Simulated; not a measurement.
The cell is an ordered 4-atom cell of AgAlO2 on the rocksalt lattice (R-3m); cell and atoms were relaxed with r2SCAN. It is trigonal, R-3m (No. 166); conventional cell a = 2.859 Å, c = 17.663 Å, 10.42 Å³ an atom. Ag has 6 O at 2.57 Å; Al has 6 O at 1.92 Å; O has 3 Al at 1.92 Å and 3 Ag at 2.57 Å.

4 runs of the program on this cell differ in the functional (and in the settings that go with it). Levels are in eV from each run's valence top; v1 is the last filled band, c1 the first empty one.

Run A, mean stress +0.2 GPa (compression positive):

| point | v4 | v3 | v2 | v1 | c1 | c2 |
| --- | --- | --- | --- | --- | --- | --- |
| Γ | -1.46 | -1.46 | -1.03 | -1.03 | 2.35 | 8.86 |
| T | -1.96 | -1.96 | -0.73 | -0.73 | 4.34 | 6.99 |
| H₂ | -2.29 | -1.76 | -0.78 | -0.58 | 9.20 | 10.05 |

Run B, mean stress +2.4 GPa (compression positive):

| point | v4 | v3 | v2 | v1 | c1 | c2 |
| --- | --- | --- | --- | --- | --- | --- |
| Γ | -1.81 | -1.81 | -1.04 | -1.04 | 10.82 | 18.08 |
| T | -2.16 | -2.16 | -0.78 | -0.78 | 12.67 | 16.21 |
| H₂ | -3.06 | -2.60 | -0.99 | -0.79 | 18.21 | 18.94 |

Run C, mean stress -6.6 GPa (compression positive):

| point | v4 | v3 | v2 | v1 | c1 | c2 |
| --- | --- | --- | --- | --- | --- | --- |
| Γ | -1.21 | -1.21 | -1.03 | -1.03 | 0.88 | 6.93 |
| T | -1.82 | -1.82 | -0.67 | -0.67 | 2.79 | 5.18 |
| H₂ | -1.98 | -1.44 | -0.68 | -0.48 | 7.25 | 8.19 |

Run D, mean stress 0.0 GPa (compression positive):

| point | v4 | v3 | v2 | v1 | c1 | c2 |
| --- | --- | --- | --- | --- | --- | --- |
| Γ | -1.27 | -1.27 | -1.04 | -1.04 | 1.40 | 7.90 |
| T | -1.92 | -1.92 | -0.69 | -0.69 | 3.25 | 6.10 |
| H₂ | -2.05 | -1.50 | -0.70 | -0.51 | 8.12 | 9.09 |

Problem. Match the runs to LDA, r2SCAN, HSE06, Hartree-Fock.

Solution. A is HSE06, B is Hartree-Fock, C is LDA, D is r2SCAN. In order of the gap: LDA 0.88, r2SCAN 1.40, HSE06 2.35, Hartree-Fock 10.82 eV.

The calculation is spin-unpolarised, and the structure need not be a phase that has been made.

The runs are scalar-relativistic, without spin-orbit coupling.

The stress of a hybrid is loosely converged in these runs.

Time and hardware: 7 timed runs behind this (inputs of 4 atoms) took 6.2 s to 9 min of wall time each (median 76 s), on 2 threads of Arm Neoverse N1. Among them: LDA single point, 6.2 s; r2SCAN single point, 17 s; r2SCAN relaxation, 76 s; HSE06 single point, 8.9 min. Launch command: `dft run input.yaml --threads 2 --pin off --max-ram 2211MiB --backend cpu --events-out ev --progress --plain --runs-dir out`. Each time covers all that its run computed. The hosts were shared with other jobs. The program was a development build.
